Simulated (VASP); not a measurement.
# WS₂: energy and pressure at two fixed cells, by functional and dispersion

WS₂, R3m (no. 160), 3 atoms in the cell.

The cell is changed on purpose: last atom moved by 0.05 Å along a1+a2+a3.

| Functional | Dispersion | Energy of the cell in POSCAR.step1 less that of the cell in POSCAR.step2 (eV/atom) | Pressure on the cell in POSCAR.step2 (GPa) | Gap of the cell in POSCAR.step2 on the mesh (eV) |
|---|---|---|---|---|
| PBE, VDW_D = 12.0 | TS | 0.0116 | -1.5 | 1.13 |
| PBE, VDW_D = 20.0 | TS | 0.0108 | -1.2 | 1.13 |
| PBE, VDW_D = 28.0 | TS | 0.0102 | -1.0 | 1.13 |
| PBE, VDW_S9 = 0.0 | D4 | 0.0160 | -2.6 | 1.13 |
| PBE, VDW_S9 = 0.3 | D4 | 0.0153 | -2.4 | 1.13 |
| PBE, VDW_S9 = 0.6 | D4 | 0.0146 | -2.2 | 1.13 |
| PBE, VDW_S9 = 1.0 | D4 | 0.0137 | -1.9 | 1.13 |
| r2SCAN+rVV10, BPARAM = 6.3 | in the functional | 0.0159 | -2.5 | 1.20 |
| r2SCAN+rVV10, BPARAM = 9.0 | in the functional | 0.0126 | -1.5 | 1.22 |
| r2SCAN+rVV10, BPARAM = 11.95 | in the functional | 0.0109 | -0.9 | 1.23 |
| r2SCAN+rVV10, BPARAM = 15.7 | in the functional | 0.0098 | -0.6 | 1.24 |
| r2SCAN+rVV10, BPARAM = 20.0 | in the functional | 0.0091 | -0.4 | 1.24 |

Limits: Spin-orbit coupling is left out, and with elements this heavy it changes the gap.

## Input of the first row

INCAR:
```
PREC = Accurate
ENCUT = 520
EDIFF = 1E-7
ISMEAR = 0
SIGMA = 0.02
LREAL = F
LASPH = T
GGA_COMPAT = F
ALGO = Normal
NELM = 150
ISIF = 2
LWAVE = F
LCHARG = F
GGA = PE
IVDW = 2
VDW_D = 12.0
NBANDS = 20
KPAR = 4
```

KPOINTS:
```
k-points
0
Gamma
  7 7 7
```

POSCAR.step1:
```
WS2
1.0
    1.5946346802      0.9206627619      6.2243604045
   -1.5946346802      0.9206627619      6.2243604045
    0.0000000000     -1.8413255237      6.2243604045
W S
1 2
Direct
    0.0000000000      0.0000000000      0.0000000000
    0.5810000000      0.5810000000      0.5810000000
    0.7530041600      0.7530041600      0.7530041600
```

POSCAR.step2:
```
WS2
1.0
    1.5790000000      0.9116360751      6.1633333333
   -1.5790000000      0.9116360751      6.1633333333
    0.0000000000     -1.8232721501      6.1633333333
W S
1 2
Direct
    0.0000000000      0.0000000000      0.0000000000
    0.5810000000      0.5810000000      0.5810000000
    0.7530041600      0.7530041600      0.7530041600
```

Commands (each step's output is kept before the next begins):
```
cat potpaw_PBE.64/W_sv/POTCAR potpaw_PBE.64/S/POTCAR > POTCAR
cp POSCAR.step1 POSCAR
mpirun -np 4 vasp_std > vasp.out
rm WAVECAR CHG
cp POSCAR.step2 POSCAR
mpirun -np 4 vasp_std > vasp.out
```

Changes of the last row against the first:
```
(all steps)
- GGA = PE
- IVDW = 2
- VDW_D = 12.0
+ METAGGA = R2SCAN
+ LUSE_VDW = True
+ BPARAM = 20.0
+ LMIXTAU = True
```

VASP 6.6.1 took 134 s on 4 cores (Intel Xeon Platinum 8259CL @ 2.50GHz (Skylake/Cascade Lake)), a shared host.
